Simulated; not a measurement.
Input

```yaml
crystal:
  lattice:
    - [0.0, 2.5499081917, 2.5499081917]
    - [2.5499081917, 0.0, 2.5499081917]
    - [2.5499081917, 2.5499081917, 0.0]
  atoms:
    - { symbol: Cr, position: [0.125, 0.125, 0.125] }
    - { symbol: Cr, position: [0.875, 0.875, 0.875] }
hamiltonian:
  xc: pbe
  pseudopotentials:
    kind: paw
    paw:
      Cr: "pseudopotentials/Cr.paw"
basis:
  ecutwfc: 420
  fft_grid_basis: typed
kpoints:
  mp_grid: { grid: [6, 6, 6], shift: [0, 0, 0] }
magnetization:
  spin_polarized: false
scf:
  occupations: { method: fermi_dirac, width: 0.1 }
output:
  write_density: true
  write_potential: true
  elf: true
  volumetric_format: npy
```

Output

```
Engine: dft, aarch64-unknown-linux-gnu
Pseudopotentials: kind: paw
Pseudopotential: Cr, paw, valence charge 14, recommended cutoff 420 eV (normal) 
Functional definition: PBE
  parameter kappa = 0.804
  parameter beta = 0.06672455060314922
  exchange = pbe_x(kappa = kappa, mu = beta*pi^2/3)
  correlation = pbe_c(beta = beta)
Crystal: 2 atoms, lattice volume = 33.159 Å³
Basis set: ecut = 420 eV, 645 PW (Γ)
Bands: 18, of which v1, the nominal top of the filled ones, is band 14 counted from 1 (13 counted from 0)
Symmetry: 48 space group operations
Space group: Fd-3m (ITA 227), of the structure as read, at distance tolerance 3.2e-5 Å
k-points: 16 of 216
Non-local potential: Cr, projectors of the file, l = 0: 3, l = 1: 2, l = 2: 3, l = 3: 1
PAW form: soft (Blöchl's): semilocal exchange-correlation on the pseudo side does not see the compensation charge
PAW one-centre angular grid: Cr, 590 points (default); XC on 64 Gauss nodes
Initial density: superposition of atomic densities (neutral atoms: chi_scale 0, normalization atom), corrected by the library's trained network
Initial wavefunctions: pseudopotential atomic-orbital guess
Functional: x = pbe(κ = 0.804, μ = 0.2195149727645171), c = pbe(β = 0.06672455060314922)
SCF iter   1: F=—  HF=-6751.212838 eV  |F-HF|=—  |Δ(HF+E_count)|=         —  Δρ=6.46e-3  dr2=7.68e-3  ethr=1.77e-3  ⟨swp⟩=3.1  Hψ=1103  notcnv=0
SCF iter   2: F=—  HF=-6751.214258 eV  |F-HF|=—  |Δ(HF+E_count)|=   1.42e-3  Δρ=3.44e-3  dr2=2.03e-3  ethr=2.74e-5  ⟨swp⟩=1.4  Hψ=443  notcnv=0
SCF iter   3: F=—  HF=-6751.214999 eV  |F-HF|=—  |Δ(HF+E_count)|=   7.41e-4  Δρ=9.12e-4  dr2=1.85e-4  ethr=7.24e-6  ⟨swp⟩=1.0  Hψ=288  notcnv=0
SCF iter   4: F=—  HF=-6751.215029 eV  |F-HF|=—  |Δ(HF+E_count)|=   3.06e-5  Δρ=2.93e-4  dr2=3.91e-5  ethr=6.61e-7  ⟨swp⟩=3.0  Hψ=560  notcnv=0
SCF iter   5: F=—  HF=-6751.215032 eV  |F-HF|=—  |Δ(HF+E_count)|=   2.21e-6  Δρ=6.49e-5  dr2=1.70e-6  ethr=1.40e-7  ⟨swp⟩=2.1  Hψ=362  notcnv=0
SCF iter   6: F=—  HF=-6751.215032 eV  |F-HF|=—  |Δ(HF+E_count)|=   2.82e-7  Δρ=1.97e-5  dr2=1.05e-7  ethr=6.08e-9  ⟨swp⟩=2.0  Hψ=376  notcnv=0
SCF iter   7: F=-6751.215032 eV  HF=-6751.215032 eV  |F-HF|=6.81e-10  |Δ(HF+E_count)|=   4.88e-8  Δρ=3.64e-6  dr2=3.35e-9  ethr=3.57e-10  ⟨swp⟩=2.0  Hψ=577  notcnv=0
SCF 1 converged in 7 iterations: F = -6751.215032 eV  dr2 = 3.35e-9
SCF converged after 7 iterations
Free energy (F): -6751.215032 eV
Harris-Foulkes:  -6751.215032 eV  (|F-HF|=6.81e-10)
Internal energy: -6751.083981 eV  (E = F + TS)
E sigma→0 (E₀):  -6751.149507 eV
Entropy (-TS):   -0.131051 eV (-65.525 meV/atom)
Fermi energy:    12.116068 eV
--- Per-component energies (eV) ---
  E_band       = -467.420467
  E_kinetic    = 690.769505
  E_local      = -3428.895209  (includes V_loc(G=0)·N_el)
  E_nonlocal   = 169.097727
  E_hartree    = 1474.595996
  E_xc         = -276.348822
  E_vxc        = -352.302096  (∫ρ·V_xc dr)
  E_paw        = -2399.152728  (= ΣΔE_a)
  E_vpaw       = -495.286637  (= ΣTr[D̂ρ^β])
  E_aug_tail   = 0.000898  (compensation charges beyond the density's cutoff)
  E_ewald      = -2981.151349
  E_smearing   = -0.131051  (= −TS)
  E_closure    = 0.000000  (closes the sum)
  Σ components = -6751.215032   (vs F -6751.215032, Δ=0.00e0)
--- Band table (eV; the first three rows and the last of 16) ---
  k-point 0: bands = ["-58.9573", "-58.3900", "-30.4969", "-30.4969", "-30.4969", "-29.6997", "-29.6997", "-29.6997", "6.4713", "10.6066", "10.6066", "11.0730", "11.0730", "11.0730", "13.2001", "13.2001", "13.2001", "15.2580"]
  k-point 1: bands = ["-58.9298", "-58.4185", "-30.5231", "-30.5231", "-30.4973", "-29.7032", "-29.6731", "-29.6731", "7.0031", "10.4317", "10.4317", "11.1120", "11.3851", "11.3851", "12.7720", "13.1851", "13.1851", "15.2367"]
  k-point 2: bands = ["-58.8627", "-58.4876", "-30.5711", "-30.5711", "-30.5001", "-29.7080", "-29.6243", "-29.6243", "8.4066", "10.4661", "10.4661", "11.2379", "11.3761", "11.3761", "11.8678", "13.5278", "13.5278", "15.0968"]
  k-point 15: bands = ["-58.6763", "-58.6763", "-30.6942", "-30.6942", "-30.1028", "-30.1028", "-29.5056", "-29.5056", "9.5510", "9.5510", "11.3858", "11.3858", "12.0376", "12.0376", "12.5857", "12.5857", "15.3425", "15.3425"]
```

Launched by

```sh
dft run input.yaml --threads 4 --pin off --max-ram 8192MiB --backend cpu --events-out ev --progress --plain --runs-dir out
```

On 4 threads of Arm Neoverse V1 (shared host) this took about 0.34 s of wall time and 0.85 s of CPU time, with 0.27 GiB at the peak.
